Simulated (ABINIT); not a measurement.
# ZrO (Cmmm) in ABINIT: single point with PBEsol

Aim: the single point of ZrO with PBEsol.

All numbers are computed with ABINIT 10.8.3 (patched build); they aren't measurements. Logs are shortened: lines on timing, memory, paths and dates and some standing lists are left out, and cuts for length are marked. The log counts tension as positive stress, the text compression.

### Step 1. The structure

It takes space group Cmmm (No. 65, orthorhombic). The conventional cell has a = 3.653 Å, b = 5.838 Å, c = 2.620 Å, α = 90.00°, β = 90.00°, γ = 90.00°. Zr (site symmetry mmm) has 2 O at 1.83 Å as nearest neighbours. Around O (site symmetry mmm) lie 2 Zr at 1.83 Å.

The cell was built by a generator and needn't be a form met in nature.

### Step 2. Single point, PBEsol, spin-orbit coupling, no magnetisation

run.abi reads:

```
pp_dirpath "./"
pseudos "Zr.GGA_PBE-dft.xml, O.GGA_PBE-dft.xml"

acell 3*1.0 Angstrom
rprim
     1.8266398600    -2.9188492700     0.0000000000
     1.8266398600     2.9188492700     0.0000000000
     0.0000000000     0.0000000000     2.6199383700
ntypat 2
znucl 40 8
natom 2
typat 1 2
xred
     0.0000000000     0.0000000000     0.0000000000
     0.5000000000     0.5000000000     0.0000000000
chkprim 0
chksymtnons 0
tolsym 1.0e-6

ecut 16.0
pawecutdg 32.0
pawxcdev 0
pawovlp -1

kptopt 4
ngkpt 7 7 8
nshiftk 1
shiftk 0.0 0.0 0.0

ixc -116133

nband 26
occopt 3
tsmear 0.05 eV

nspinor 2
nspden 1
pawspnorb 1

nstep 100
tolvrs 1.0e-9

iomode 3
prtwf 0
prtden 0
prteig 0
prtebands 0
enunit 1
```

Potentials or basis: unnamed-code PAW PBE default generated set, frozen core.

Started as:

```bash
$ abinit run.abi > log 2>&1
```

run.abo:

```text
[... set-up lines left out ...]
 ETOT  1  -63.494861709003    -6.349E+01 7.170E-01 1.931E+01
 ETOT  2  -63.612499403277    -1.176E-01 6.946E-02 1.540E+01
 ETOT  3  -63.578090273221     3.441E-02 2.006E-02 4.932E-01
 ETOT  4  -63.577935699836     1.546E-04 1.928E-02 9.839E-02
 ETOT  5  -63.577735237366     2.005E-04 1.909E-03 9.016E-03
 ETOT  6  -63.577713767792     2.147E-05 9.223E-04 2.081E-04
 ETOT  7  -63.577713599637     1.682E-07 1.076E-03 1.168E-05
 ETOT  8  -63.577713595796     3.841E-09 1.067E-03 5.709E-07
 ETOT  9  -63.577713594596     1.200E-09 1.019E-03 3.141E-08
 ETOT 10  -63.577713594611    -1.546E-11 7.354E-04 3.007E-09
 ETOT 11  -63.577713594608     3.233E-12 5.198E-04 4.936E-11

 At SCF step   11       nres2   =  4.94E-11 < tolvrs=  1.00E-09 =>converged.

 Cartesian components of stress tensor (hartree/bohr^3)
  sigma(1 1)= -4.65838440E-03  sigma(3 2)=  0.00000000E+00
  sigma(2 2)=  2.05103811E-04  sigma(3 1)=  0.00000000E+00
  sigma(3 3)= -1.41484018E-03  sigma(2 1)=  0.00000000E+00

--- !ResultsGS
iteration_state: {dtset: 1, }
comment   : Summary of ground state results
lattice_vectors:
- [  3.4518491,  -5.5158257,   0.0000000, ]
- [  3.4518491,   5.5158257,   0.0000000, ]
- [  0.0000000,   0.0000000,   4.9509660, ]
lattice_lengths: [   6.50689,    6.50689,    4.95097, ]
lattice_angles: [ 90.000,  90.000, 115.923, ] # degrees, (23, 13, 12)
lattice_volume:   1.8853078E+02
convergence: {deltae:  3.233E-12, res2:  4.936E-11, residm:  5.198E-04, diffor: null, }
etotal    :  -6.35777136E+01
entropy   :   0.00000000E+00
fermie    :   3.18357892E-01
cartesian_stress_tensor: # hartree/bohr^3
- [ -4.65838440E-03,   0.00000000E+00,   0.00000000E+00, ]
- [  0.00000000E+00,   2.05103811E-04,   0.00000000E+00, ]
- [  0.00000000E+00,   0.00000000E+00,  -1.41484018E-03, ]
pressure_GPa:   5.7549E+01
xred      :
- [  0.0000E+00,   0.0000E+00,   0.0000E+00, Zr]
- [  5.0000E-01,   5.0000E-01,   0.0000E+00,  O]
cartesian_forces: # hartree/bohr
- [ -0.00000000E+00,  -0.00000000E+00,  -0.00000000E+00, ]
- [ -0.00000000E+00,  -0.00000000E+00,  -0.00000000E+00, ]
force_length_stats: {min:   0.00000000E+00, max:   0.00000000E+00, mean:   0.00000000E+00, }
...

 Integrated electronic density in atomic spheres:
 ------------------------------------------------
 Atom  Sphere_radius  Integrated_density
    1        2.63806         11.24506548
    2        1.79524          5.94969191

================================================================================

 ----iterations are completed or convergence reached----

 Mean square residual over all n,k,spin=   39.261E-08; max=  51.979E-05
 reduced coordinates (array xred) for    2 atoms
       0.000000000000      0.000000000000      0.000000000000
       0.500000000000      0.500000000000      0.000000000000
 rms dE/dt=  0.0000E+00; max dE/dt=  0.0000E+00; dE/dt below (all hartree)
    1       0.000000000000      0.000000000000      0.000000000000
    2       0.000000000000      0.000000000000      0.000000000000

 cartesian coordinates (angstrom) at end:
    1      0.00000000000000     0.00000000000000     0.00000000000000
    2      1.82663986000000    -0.00000000000000     0.00000000000000

 cartesian forces (hartree/bohr) at end:
    1     -0.00000000000000    -0.00000000000000    -0.00000000000000
    2     -0.00000000000000    -0.00000000000000    -0.00000000000000
 frms,max,avg= 0.0000000E+00 0.0000000E+00   0.000E+00  0.000E+00  0.000E+00 h/b

 cartesian forces (eV/Angstrom) at end:
    1     -0.00000000000000    -0.00000000000000    -0.00000000000000
    2     -0.00000000000000    -0.00000000000000    -0.00000000000000
 frms,max,avg= 0.0000000E+00 0.0000000E+00   0.000E+00  0.000E+00  0.000E+00 e/A
 length scales=  1.889726125908  1.889726125908  1.889726125908 bohr
              =  1.000000000000  1.000000000000  1.000000000000 angstroms
 Fermi (or HOMO) energy (eV) =   8.66296   Average Vxc (eV)= -11.49641
 Eigenvalues (   eV  ) for nkpt= 107  k points:
 kpt#   1, nband= 26, wtk=  0.00255, kpt=  0.0000  0.0000  0.0000 (reduced coord)
 -40.00013  -40.00013  -19.33541  -19.33541  -17.74187  -17.74187  -16.35962  -16.35962
 -11.69179  -11.69179    3.73009    3.73009    5.03474    5.03474    5.90442    5.90442
   6.60935    6.60935    7.22963    7.22963    7.91948    7.91948   13.93874   13.93874
  14.52342   14.52342
 prteigrs : prtvol=0 or 1, do not print more k-points.

--- !EnergyTerms
iteration_state     : {dtset: 1, }
comment             : Components of total free energy in Hartree
kinetic             :  1.92935285846264E+01
hartree             :  1.26443581414722E+01
xc                  : -8.71439299870819E+00
Ewald energy        : -5.08720456146443E+01
psp_core            :  3.59240743005628E+00
local_psp           : -4.07489762048490E+01
PAW spherical_terms :  1.22773403637021E+00
internal            : -6.35773866256763E+01
'-kT*entropy'       : -3.26278760672260E-04
total_energy        : -6.35777129044370E+01
total_energy_eV     : -1.73003770247873E+03
...

--- !EnergyTermsDC
iteration_state     : {dtset: 1, }
comment             : '"Double-counting" decomposition of free energy'
band_energy         : -6.41884071250004E+00
Ewald energy        : -5.08720456146443E+01
psp_core            :  3.59240743005628E+00
xc_dc               : -1.07413086572719E+01
PAW spherical_terms :  8.62400238512336E-01
internal            : -6.35773873158476E+01
'-kT*entropy'       : -3.26278760672260E-04
total_energy_dc     : -6.35777135946083E+01
total_energy_dc_eV  : -1.73003772125924E+03
...

--- !EnergyTermsWithPAWCore
iteration_state     : {dtset: 1, }
comment             : 'Components of total free energy, including PAW core contributions'
Total energy        : -3.60529227125341E+03
Total energy DC     : -3.60529227194358E+03
Total energy (eV)   : -9.81050005227267E+04
Total energy DC (eV): -9.81050005415072E+04
...

 Cartesian components of stress tensor (hartree/bohr^3)
  sigma(1 1)= -4.65838440E-03  sigma(3 2)=  0.00000000E+00
  sigma(2 2)=  2.05103811E-04  sigma(3 1)=  0.00000000E+00
  sigma(3 3)= -1.41484018E-03  sigma(2 1)=  0.00000000E+00

-Cartesian components of stress tensor (GPa)         [Pressure=  5.7549E+01 GPa]
- sigma(1 1)= -1.37054401E+02  sigma(3 2)=  0.00000000E+00
- sigma(2 2)=  6.03436245E+00  sigma(3 1)=  0.00000000E+00
- sigma(3 3)= -4.16260352E+01  sigma(2 1)=  0.00000000E+00

== END DATASET(S) ==============================================================
================================================================================

 -outvars: echo values of variables after computation  --------
            acell      1.8897261259E+00  1.8897261259E+00  1.8897261259E+00 Bohr
           etotal     -6.3577713595E+01
            fcart     -0.0000000000E+00 -0.0000000000E+00 -0.0000000000E+00
                      -0.0000000000E+00 -0.0000000000E+00 -0.0000000000E+00
            rprim      1.8266398600E+00 -2.9188492700E+00  0.0000000000E+00
                       1.8266398600E+00  2.9188492700E+00  0.0000000000E+00
                       0.0000000000E+00  0.0000000000E+00  2.6199383700E+00
           strten     -4.6583844044E-03  2.0510381075E-04 -1.4148401780E-03
                       0.0000000000E+00  0.0000000000E+00  0.0000000000E+00
           xangst      0.0000000000E+00  0.0000000000E+00  0.0000000000E+00
                       1.8266398600E+00 -7.2973206053E-17  0.0000000000E+00
             xred      0.0000000000E+00  0.0000000000E+00  0.0000000000E+00
                       5.0000000000E-01  5.0000000000E-01  0.0000000000E+00
 Calculation completed.
```

Run time: 2.1 min. Hardware: 1 thread of Intel Xeon Platinum 8375C at 2.90GHz (Ice Lake), shared host; peak memory 0.27 GiB.

Results:

* Free energy: -1730.0377 eV
* Pressure: 57.5 GPa
* Band gap on the k mesh: none (metal or under the smearing width)

Stress tensor (GPa, compression positive):
```
137.05   0.00   0.00
  0.00  -6.03   0.00
  0.00   0.00  41.63
```

Levels at points of the mesh, in eV from the Fermi level:
```csv
k point,band 16,band 17,band 18,band 19,band 20,band 21
"(0.00, 0.00, 0.00)",-2.76,-2.05,-2.05,-1.43,-1.43,-0.74
"(0.00, 0.00, 0.50)",-1.82,-0.31,-0.31,0.29,0.29,0.37
```

Caveat: the atomic spheres overlap; the pressure on the cell as given is tens of GPa; the PAW data sets were made with another functional, which shifts forces and pressure a little.
